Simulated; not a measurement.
# SiC4, before and after

The cell of SiC4 is invented: 4-, 5-connected net, elements by coordination (C2/m, No. 12). Its size is a rough estimate.

POSCAR.start

```
Si C
1.0
     2.56769   -1.81646    0.00000
     2.56769    1.81646    0.00000
    -1.33395    0.00000    3.90581
Si C
1 4
Direct
  0.50000 0.50000 0.00000
  0.15750 0.15750 0.65500
  0.84250 0.84250 0.34500
  0.66370 0.66370 0.67500
  0.33630 0.33630 0.32500
```

Computed with DFT PBE, scalar-relativistic, plane waves, PAW. Cutoff 420 eV, Gaussian smearing, Γ-centred meshes. Cell and atoms relax first on a coarse mesh and then on a finer one. In between, the cell is made exact in the group found at 0.06 Å. In metals the finer mesh still leaves noise of several meV/atom or more. The steps can't lower the symmetry of their start. No spin polarisation in the relaxation; trial moments died out in a coarse test.

POSCAR.end

```
Si C
1.0
     2.41542   -3.58497    0.00000
     2.41542    3.58497    0.00000
    -1.61475    0.00000    3.82345
Si C
1 4
Direct
  0.50000 0.50000 0.00000
  0.15284 0.15284 0.55166
  0.84716 0.84716 0.44834
  0.65048 0.65048 0.62528
  0.34952 0.34952 0.37472
```

The symmetry stays C2/m (No. 12). The volume per atom grows by 81.7 %, from 7.3 to 13.2 Å³. The shortest distance goes from 1.71 Å (C–C) to 1.37 Å (C–C). The energy falls by about 1.4 eV/atom (the start's value is from the coarse mesh).

```yaml
Volume_per_atom: 13.2 Å³
Density: 1.9 g/cm³
Formation_energy: +0.98 eV/atom
Gap_on_the_10×10×10_mesh_of_the_5-atom_cell: 0 eV (a metal)
```

The zero of energy is the elements' standard structures at the same level; no fitted shifts are applied. It can't be a ground state, since the elements alone are lower.

The last run used Gaussian smearing of 0.10 eV. Weakly bound directions are ill-defined at this level, which has no dispersion term. The reference form of C is held partly by dispersion forces, which this level lacks. A structure relaxed within its symmetry needn't be a true minimum. In all, the 4 runs took 7 min on 1 thread of Arm Neoverse V1, on a shared host. Another cell of SiC4 relaxed alike, in P-1, lies 0.39 eV/atom lower, so this cell isn't the stable form at this level.
